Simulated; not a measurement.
**Two states of CrCdF6**

```xyz
8
Lattice="2.6022 4.5354 0.0266 -2.6279 4.5502 0.0082 0.0254 -3.0102 4.7724" Properties=species:S:1:pos:R:3 pbc="T T T"
Cd   -0.0536    3.0375    2.3455
Cr    2.5799    4.5386    0.0299
F    -1.0521    1.5020    3.7647
F     1.9229    2.8845    3.6746
F    -0.7344    4.7084    3.7897
F     1.0617    4.5761    1.1653
F    -1.8563    3.1604    1.0456
F     0.7894    1.4128    1.1316
```

The numbers come from plane-wave PAW DFT: r2SCAN, with U_eff = 2.17 eV on Cr d (all-electron-ortho-atomic projectors), 500 eV, 4×4×4 Γ-centred k points, gaussian occupations (width 0.0353 eV). Nothing was relaxed.

State A: Cr2 up (collinear spin). State B: no moments (no spin polarisation).

Task: Which state is lower, and how do they differ?

Result: State A is lower by 269.5 meV an atom at zero smearing.

| state | free energy (meV/atom) | largest moment in a small sphere (μB) | net moment (μB/cell) | gap on mesh (eV) | pressure (GPa) | largest force (eV/Å) |
| --- | --- | --- | --- | --- | --- | --- |
| A | 0.0 | 1.74 | 2.00 | 1.28 | -8.9 | 1.62 |
| B | 269.5 | 0.00 | 0.00 | 0.53 | -9.4 | 1.64 |

Origin: a strained cell with displaced atoms, so it need not be a known compound. Caveats: atoms or cell far from equilibrium.

Cost: of two timed runs behind this (inputs of 8 atoms), the shorter took 59 s of wall time and the longer 2.1 min, on one thread (processor not recorded). The program was a development build.
